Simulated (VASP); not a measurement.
# SiS: convergence, self-consistent run

SiS, molecule in box, 2 atoms in the cell. RPBE; PAW potentials Si, S (PBE set). VASP 6.6.1. The cell is changed on purpose: last atom moved by 0.08 Å along z.

Wanted: energy within 0.5 meV/atom.

What the run is for: energy.

Caution: the series after EDIFF ran at its loose choice, so their scatter is partly unfinished convergence.

POSCAR:
```
SiS
1.0
    9.0000000000      0.0000000000      0.0000000000
    0.0000000000      9.0000000000      0.0000000000
    0.0000000000      0.0000000000     11.0000000000
Si S
1 1
Direct
    0.5014444400      0.5023333300      0.4153945000
    0.5014444400      0.5023333300      0.5980600500
```

The series start from Plane-wave cutoff (eV): 340; Precision mode (PREC): Accurate; Electronic threshold (eV): 1e-6; Bands in all (NBANDS): 15; Aspherical gradient terms in the spheres (LASPH): yes; Projection operators (LREAL): Auto, ROPT -0.00025; Electronic algorithm: ALGO=Normal; Delay and inner steps: defaults; Density mixing: defaults. Each series keeps the choices made before it, and each single choice may use up half of a tolerance.

## Plane-wave cutoff (eV)

| Plane-wave cutoff (eV) | Energy less reference (meV/atom) | SCF iterations |
|---|---|---|
| 260 | 5.83 | 22 |
| 300 | 2.54 | 22 |
| 340 | 1.16 | 22 |
| 390 | 0.34 | 22 |
| 470 | 0.09 | 22 |
| 590 (reference) | 0.00 | 23 |

Chosen: 470, the loosest value from which every tighter one stays within half of the tolerance.

## Precision mode (PREC)

| Precision mode (PREC) | Energy less reference (meV/atom) | SCF iterations | Time (s) |
|---|---|---|---|
| SingleN | 1.74 | 23 | 9.1 |
| Normal | 0.11 | 22 | 20 |
| Accurate (reference) | 0.00 | 22 | 44 |

Chosen: Normal.

## Electronic threshold (eV)

| Electronic threshold (eV) | Energy less reference (meV/atom) | SCF iterations | Time (s) |
|---|---|---|---|
| 0.001 | 4.84 | 10 | 9.0 |
| 0.0001 | 0.03 | 18 | 16 |
| 1e-5 | 0.00 | 20 | 19 |
| 1e-6 | 0.00 | 22 | 20 |
| 1e-7 | 0.00 | 27 | 29 |
| 1e-8 (reference) | 0.00 | 27 | 24 |

Chosen: 0.0001.

## Bands in all (NBANDS)

| Bands in all (NBANDS) | Energy less reference (meV/atom) | SCF iterations | Time (s) |
|---|---|---|---|
| 6 | 0.07 | 17 | 14 |
| 7 | 0.00 | 19 | 14 |
| 9 | 0.00 | 18 | 14 |
| 11 | 0.00 | 18 | 13 |
| 15 | 0.02 | 18 | 16 |
| 25 (reference) | 0.00 | 18 | 17 |

Chosen: 6.

## Aspherical gradient terms in the spheres (LASPH)

| Aspherical gradient terms in the spheres (LASPH) | Energy less reference (meV/atom) | SCF iterations | Time (s) |
|---|---|---|---|
| yes | 0.00 | 17 | 14 |
| no | 2.01 | 17 | 10 |

Chosen: yes; no other choice that stays within half of the tolerance saves 30 % of the time.

## Projection operators (LREAL)

| Projection operators (LREAL) | Energy less reference (meV/atom) | SCF iterations | Time (s) |
|---|---|---|---|
| Auto, ROPT -0.005 | -3.83 | 17 | 12 |
| Auto, ROPT -0.002 | 2.41 | 17 | 11 |
| Auto, ROPT -0.001 | -0.23 | 17 | 11 |
| Auto, ROPT -0.0005 | -0.59 | 17 | 11 |
| Auto, ROPT -0.00025 | -0.38 | 17 | 14 |
| Auto, ROPT -0.0001 | -0.40 | 17 | 12 |
| False (reference) | 0.00 | 17 | 11 |

Chosen: False; the one before it in the list is off by more than half of the tolerance.

## Electronic algorithm

| Electronic algorithm | Energy less reference (meV/atom) | SCF iterations | Time (s) |
|---|---|---|---|
| ALGO=Normal | 0.00 | 17 | 11 |
| ALGO=Fast | -0.03 | 17 | 11 |
| ALGO=VeryFast | 2.02 | 19 | 8.8 |
| ALGO=All ISEARCH=1 | -0.07 | 14 | 16 |
| ALGO=All ISEARCH=0 | -0.07 | 14 | 15 |
| ALGO=Damped TIME=0.4 | -0.08 | 29 | 20 |
| ALGO=Damped TIME=0.1 | -0.02 | 71 | 45 |

Chosen: ALGO=Normal.

All of these runs have EDIFF = 0.0001, as chosen above, so part of the differences may be unfinished self-consistency or another electronic state.

## Delay and inner steps

| Delay and inner steps | Energy less reference (meV/atom) | SCF iterations | Time (s) |
|---|---|---|---|
| defaults | 0.00 | 17 | 11 |
| NELMDL=-2 | -0.07 | 19 | 17 |
| NELMDL=-8 | -0.07 | 21 | 15 |
| NELMDL=-12 | -0.07 | 25 | 14 |
| NRMM=2 | -0.06 | 23 | 17 |
| NRMM=6 | -0.07 | 19 | 13 |
| WEIMIN=0.001 | 0.00 | 17 | 14 |

Chosen: defaults.

## Density mixing

| Density mixing | Energy less reference (meV/atom) | SCF iterations | Time (s) |
|---|---|---|---|
| defaults | 0.00 | 17 | 11 |
| AMIN=0.01 | 0.00 | 17 | 14 |
| AMIX=0.2 AMIN=0.01 | -0.03 | 28 | 22 |
| BMIX=3.0 AMIN=0.01 | 0.02 | 31 | 24 |
| AMIX=0.1 BMIX=0.0001 | -0.10 | 16 | 12 |
| BMIX=2.0 | 0.03 | 19 | 13 |
| MIXPRE=2 | 0.34 | 14 | 10 |
| MIXPRE=0 | 0.01 | 18 | 13 |

Chosen: defaults.

All of these runs have EDIFF = 0.0001, as chosen above, so part of the differences may be unfinished self-consistency or another electronic state.

## All choices together

| Input | Energy less reference (meV/atom) |
|---|---|
| the program's defaults (naive) | 18.87 |
| chosen settings | 0.29 |
| reference settings throughout | 0.00 |

The tolerance is met.

## The input

INCAR:
```
SYSTEM = SiS
ALGO = Normal
EDIFF = 1E-4
EFERMI = MIDGAP
ENCUT = 470
GGA = RP
GGA_COMPAT = .False.
ISIF = 0
ISMEAR = 0
LASPH = .True.
LCHARG = .False.
LREAL = .False.
LWAVE = .False.
NBANDS = 6
NELM = 120
PREC = Normal
SIGMA = 0.03
```

KPOINTS:
```
k-points
0
Gamma
  1 1 1
```

Commands:
```
cat potpaw_PBE.64/Si/POTCAR potpaw_PBE.64/S/POTCAR > POTCAR
mpirun -np 1 vasp_gam > vasp.out
```

The chosen input took VASP 6.6.1 11 s on 1 core (AMD EPYC 7R43 (Zen 3)), a shared host.

## An input that fails: too few electronic steps

The electronic loop stops at its limit of 6 steps.

Changes against the starting input:
```
- NELM = 120
+ NELM = 6
```
